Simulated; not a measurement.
All numbers below come from DFT PBE, scalar-relativistic, plane waves, PAW. All cells share a 420 eV cutoff and Γ-centred k meshes spaced at most about 0.3 Å⁻¹ (about 0.25 or finer for metals, 2π included). No spin polarisation.

All energies are static (0 K, no zero-point motion).

**Question.** Which of these relaxed structures of SiBr5 is the lowest in energy?
A. Space group F-43m (No. 216), cubic, a = 11.038 Å. Around Si lie 4 Br at 2.21 Å; around Br on a site of symmetry -43m lie 12 Br at 4.61 Å (long against the sum of covalent radii); Br on a site of symmetry 3m is surrounded by 1 Si at 2.21 Å, 3 Br at 3.61 Å, 3 Br at 4.20 Å and 3 Br at 4.61 Å.
B. Space group P-43m (No. 215), cubic, a = 6.467 Å. Around Si lie 4 Br at 2.22 Å; Br on a site of symmetry 3m has 1 Si at 2.22 Å and 1 Br at 3.38 Å; Br on a site of symmetry -43m is surrounded by 4 Br at 3.38 Å (long against the sum of covalent radii).

**Answer.** B. The other, A, lies 30 meV/atom higher. Counting Br atoms around Si (those within 1.25 times the shortest such distance or 1.15 times the sum of covalent radii, 1.27 where that leaves under three): B has Si 4; A has Si 4. Both come from invented guesses. The lowest form computed isn't among them: it has space group P-3m1 (No. 164), 58.9 Å³/atom and lies 200 meV/atom below the best shown.

For metals, differences of a few meV/atom aren't resolved. Weakly bound directions are ill-defined at this level, which has no dispersion term (P-43m, F-43m), and this can change margins and order among such cells. In P-43m, F-43m an odd number of electrons in the primitive cell allows no gap without spin; a larger cell or a magnetic state could open one. Cells relaxed within their symmetry can be saddle points. Some structure types and database cells were kept out of the candidates from the start, so a known form may be missing.
